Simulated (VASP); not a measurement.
Be2C (strained antifluorite), PBE single-point calculation: the unnamed code's output and VASP's

```
CELL_PARAMETERS angstrom
0.00000 2.16049 2.16049
2.09567 0.00000 2.16049
2.09567 2.16049 0.00000
ATOMIC_POSITIONS crystal
C 0.00000 0.00000 0.00000
Be 0.25000 0.25000 0.25000
Be 0.75000 0.75000 0.75000
```

The unnamed code printed

```
SCF 1 converged in 6 iterations: F = -437.133906 eV  dr2 = 4.98e-11
  greatest PAW one-centre occupation: 0.625 electrons in one spin orbital (limit 2), on the C atom at site 0 (counted from 0), in its partial waves of l = 0
NSCF: frozen V_eff on 7 k-points
SCF converged after 6 iterations
Free energy (F): -437.133906 eV
Harris-Foulkes:  -437.133906 eV  (|F-HF|=2.67e-11)
Internal energy: -437.133906 eV  (E = F + TS)
E sigma→0 (E₀):  -437.133906 eV
Fermi energy:    10.544717 eV
--- Per-component energies (eV) ---
  E_band       = 27.523763
  E_kinetic    = 137.358527
  E_local      = -85.554435  (includes V_loc(G=0)·N_el)
  E_nonlocal   = 35.651853
  E_hartree    = 26.993055
  E_xc         = -89.933421
  E_vxc        = -104.262896  (∫ρ·V_xc dr)
  E_paw        = -218.541092  (= ΣΔE_a)
  E_vpaw       = -9.655464  (= ΣTr[D̂ρ^β])
  E_aug_tail   = 0.000007  (compensation charges beyond the density's cutoff)
  E_ewald      = -243.108400
  E_smearing   = -0.000000  (= −TS)
  E_closure    = 0.000000  (closes the sum)
  Σ components = -437.133906   (vs F -437.133906, Δ=0.00e0)
--- Forces (eV/Å), atoms counted from 1 ---
  atom   1  C      0.00000000     0.00000000     0.00000000
  atom   2  Be     0.00000000     0.00000000    -0.00000000
  atom   3  Be    -0.00000000     0.00000000     0.00000000
  max |Σ_I F_I| component: 2.78e-17 eV/Å
--- Stress (GPa, compression-positive) ---
       19.455752       0.000000       0.000000
        0.000000       1.851066       0.000000
        0.000000      -0.000000       1.851066
  P = ⅓ Tr σ = 7.7193 GPa (77.193 kbar)
--- Band table (eV; the first three rows and the last of 102) ---
  k-point 0: bands = ["-5.2874", "9.9259", "9.9259", "10.1767", "13.9151", "14.3734", "14.3734", "17.1582"]
  k-point 1: bands = ["-5.1246", "8.6481", "9.6023", "9.7955", "14.4531", "14.8092", "15.1864", "17.5099"]
  k-point 2: bands = ["-4.6422", "6.2726", "8.9713", "9.2102", "15.2798", "15.4671", "16.2082", "18.4273"]
  k-point 101: bands = ["-1.3200", "3.5959", "3.7251", "4.2482", "15.3227", "18.8998", "19.8884", "21.7224"]
```

Datasets and cutoffs are each program's own. VASP's cell holds 8 valence electrons and the unnamed code's 8. The unnamed code's stress includes a Pulay correction; VASP's doesn't.

**Question.** What does VASP give for the same cell and level of theory?

**Answer.** gap between bands v and c 0.72 eV; least direct gap 3.73 eV; pressure 8.1 GPa.

From OUTCAR

```
k-points           NKPTS =    102   k-points in BZ     NKDIM =    102   number of bands    NBANDS=     11

   NELECT =       8.0000    total number of electrons

   dimension x,y,z NGX =    24 NGY =   24 NGZ =   24
   dimension x,y,z NGXF=    48 NGYF=   48 NGZF=   48

  energy-cutoff  :      520.00
  volume of cell :       19.56
      direct lattice vectors                 reciprocal lattice vectors
     0.000000000  2.160485638  2.160485638    -0.238587060  0.231429449  0.231429449
     2.095671069  0.000000000  2.160485638     0.238587060 -0.231429449  0.231429449
     2.095671069  2.160485638  0.000000000     0.238587060  0.231429449 -0.231429449

 k-points in reciprocal lattice and weights: KPOINTS created by Atomic Simulation Env
   0.00000000  0.00000000  0.00000000       0.001
   0.10000000 -0.00000000 -0.00000000       0.008
   0.20000000 -0.00000000 -0.00000000       0.008
   0.30000000  0.00000000  0.00000000       0.008
   0.40000000 -0.00000000 -0.00000000       0.008
   0.50000000 -0.00000000 -0.00000000       0.004
   0.10000000  0.10000000  0.00000000       0.004
   0.20000000  0.10000000 -0.00000000       0.016
   ...

 E-fermi :   8.6155

 k-point     1 :       0.0000    0.0000    0.0000
  band No.  band energies     occupation
      1      -7.2208      2.00000
      2       8.0018      2.00000
      3       8.0018      2.00000
      4       8.2509      2.00000
      5      11.9817      0.00000
      6      12.4397      0.00000
      7      12.4397      0.00000
      8      15.2388      0.00000
      9      21.1333      0.00000
     10      21.1333      0.00000
     11      22.4006      0.00000

 k-point     2 :       0.1000   -0.0000   -0.0000
  band No.  band energies     occupation
      1      -7.0578      2.00000
      2       6.7219      2.00000
      3       7.6776      2.00000
      4       7.8697      2.00000
      5      12.5205      0.00000
      6      12.8762      0.00000
      7      13.2548      0.00000
      8      15.5893      0.00000
      9      20.1087      0.00000
     10      20.6176      0.00000
     11      22.1630      0.00000

 k-point     3 :       0.2000   -0.0000   -0.0000
  band No.  band energies     occupation
      1      -6.5746      2.00000
      2       4.3451      2.00000
      3       7.0463      2.00000
      4       7.2846      2.00000
      5      13.3480      0.00000
      6      13.5342      0.00000
      7      14.2801      0.00000
      8      16.5034      0.00000
      9      19.3626      0.00000
     10      19.6462      0.00000
     11      23.1845      0.00000

 k-point     4 :       0.3000    0.0000    0.0000
  band No.  band energies     occupation
      1      -5.7991      2.00000
      2       2.0010      2.00000
      3       6.4860      2.00000
      4       6.7895      2.00000
      5      13.5242      0.00000
      6      13.6212      0.00000
      7      14.9664      0.00000
      8      17.3879      0.00000
      9      20.0206      0.00000
     10      20.2195      0.00000
     11      24.5274      0.00000

 k-point     5 :       0.4000   -0.0000   -0.0000
  band No.  band energies     occupation
      1      -4.8472      2.00000
      2       0.0552      2.00000
      3       6.1298      2.00000
      4       6.4861      2.00000
      5      13.1502      0.00000
      6      13.3974      0.00000
      7      15.4199      0.00000
      8      17.9455      0.00000
      9      21.5730      0.00000
     10      22.0990      0.00000
     11      25.4693      0.00000

 k-point     6 :       0.5000   -0.0000   -0.0000
  band No.  band energies     occupation
      1      -4.2646      2.00000
      2      -0.8657      2.00000
      3       6.0096      2.00000
      4       6.3861      2.00000
      5      12.9730      0.00000
      6      13.2520      0.00000
      7      15.5913      0.00000
      8      18.1405      0.00000
      9      22.6366      0.00000
     10      23.3062      0.00000
     11      25.8637      0.00000

 k-point     7 :       0.1000    0.1000    0.0000
  band No.  band energies     occupation
      1      -7.0087      2.00000
      2       7.0521      2.00000
      3       7.2736      2.00000
      4       7.3114      2.00000
      5      12.5990      0.00000
      6      13.1266      0.00000
      7      13.6869      0.00000
      8      15.3579      0.00000
      9      19.0028      0.00000
     10      21.7372      0.00000
     11      22.9303      0.00000

 k-point     8 :       0.2000    0.1000   -0.0000
  band No.  band energies     occupation
      1      -6.6379      2.00000
      2       5.1551      2.00000
      3       6.4387      2.00000
      4       7.1526      2.00000
      5      13.0379      0.00000
      6      14.1007      0.00000
      7      14.7146      0.00000
      8      15.2114      0.00000
      9      18.7742      0.00000
     10      21.6954      0.00000
     11      23.3252      0.00000

 ...

  Total        2.4254015      0.2787511      0.2787511      0.0000000      0.0000000      0.0000000
  in kB      198.6270270     22.8281827     22.8281827      0.0000000      0.0000000      0.0000000
  external PRESSURE =      81.4277974 kB  Pullay stress =       0.0000000 kB

 POSITION                                       TOTAL-FORCE (eV/Angst)
 -----------------------------------------------------------------------------------
      0.00000      0.00000      0.00000         0.000000      0.000000     -0.000000
      1.04784      1.08024      1.08024         0.000000      0.000000      0.000000
      3.14351      3.24073      3.24073        -0.000000     -0.000000     -0.000000
 -----------------------------------------------------------------------------------
    total drift:                               -0.000000      0.000000      0.000000

  FREE ENERGIE OF THE ION-ELECTRON SYSTEM (eV)
  ---------------------------------------------------
  free  energy   TOTEN  =       -17.4154075577 eV

  energy  without entropy=      -17.4154075577  energy(sigma->0) =      -17.41540756
```

Time and hardware: the PBE single point behind this (3 atoms in its input) needed 10 s on one MPI rank of Intel Xeon Platinum 8488C. Launch command: `mpirun -np 1 vasp_std`. The host was shared with other jobs, which can slow a run.
